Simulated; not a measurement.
Method: DFT PBE, scalar-relativistic, plane waves, PAW. Settings: cutoff 420 eV, Γ-centred meshes spaced at most about 0.3 Å⁻¹, and about 0.25 Å⁻¹ or finer for metals (2π included), Gaussian smearing. No spin polarisation.

These are static total energies at zero pressure.

Two relaxed structures of TaSi5B2:

1.

```xyz
8
Lattice="1.5715 0.9073 12.4999 -1.5715 0.9073 12.4999 0.0000 -1.8146 12.4999" Properties=species:S:1:pos:R:3 pbc="T T T"
Ta    0.0000    0.0000   28.2355
Si    0.0000    0.0000   12.0566
Si    0.0000    0.0000   35.4578
Si    0.0000    0.0000    7.0618
Si    0.0000    0.0000   17.7686
Si    0.0000    0.0000   21.2865
B     0.0000    0.0000   14.0882
B     0.0000    0.0000    1.7385
```

2.

```xyz
8
Lattice="3.1895 -3.1963 0.0000 3.1895 3.1963 0.0000 -0.1001 0.0000 5.4100" Properties=species:S:1:pos:R:3 pbc="T T T"
Ta    3.1895    2.3703    0.0000
Si    3.1394    2.4743    2.7050
Si    3.1895   -0.4915    0.0000
Si    3.1394   -0.6448    2.7050
Si    4.7819    0.9216    3.6626
Si    1.4969    0.9216    1.7475
B     4.9682    0.9928    0.3071
B     1.3107    0.9928    5.1029
```

Question: Which would you expect to be lower, and how large is the difference?

Answer: Cell 1 is lower, by 239 meV/atom. Cell 1 has space group R3m (No. 160), 13.4 Å³/atom and no gap on its mesh; cell 2 has space group C2 (No. 5), 13.8 Å³/atom and no gap. Counting Si or Ta atoms around B (for each partner element, those within 1.25 times its shortest distance or 1.15 times the sum of covalent radii, where it is the nearest in units of that sum or under 1.3; a plus sign parts groups by distance over the sum of covalent radii; a slash parts the counts of unlike sites), cell 1 has B 3/4 and cell 2 has B 2+3. Cell 1 holds Si–Si nets (shortest 2.42 Å) and B–B nets (shortest 1.82 Å); cell 2 holds Si–Si nets (shortest 2.44 Å). The denser one is the lower, and pressure would at first widen the difference. Even the lower one lies +0.15 eV/atom against the reference forms of the elements (uncorrected), so neither is stable at this level. In cell 1, Ta is surrounded by 6 B at 2.35–2.45 Å and 3 Si at 2.73 Å; around Si on its first site lie 1 B at 2.03 Å and 3 Si at 2.42 Å; around B on its first site lie 3 B at 1.82 Å, 1 Si at 2.03 Å and 3 Ta at 2.45 Å; 5 more sites not described. In cell 2, Ta has 4 B at 2.27–2.32 Å and 7 Si at 2.71–2.89 Å; around Si on a site of symmetry 2 lie 4 Si at 2.45 Å and 2 Ta at 2.71 Å; B has 1 Si at 2.06 Å, 2 Si at 2.24–2.34 Å and 2 Ta at 2.27–2.32 Å; 3 more sites not described. Origin: cell 1, invented, then shaken at random and relaxed again; cell 2, invented.

These runs have no spin–orbit coupling, which can matter for Ta. Cells relaxed within their symmetry can be saddle points.
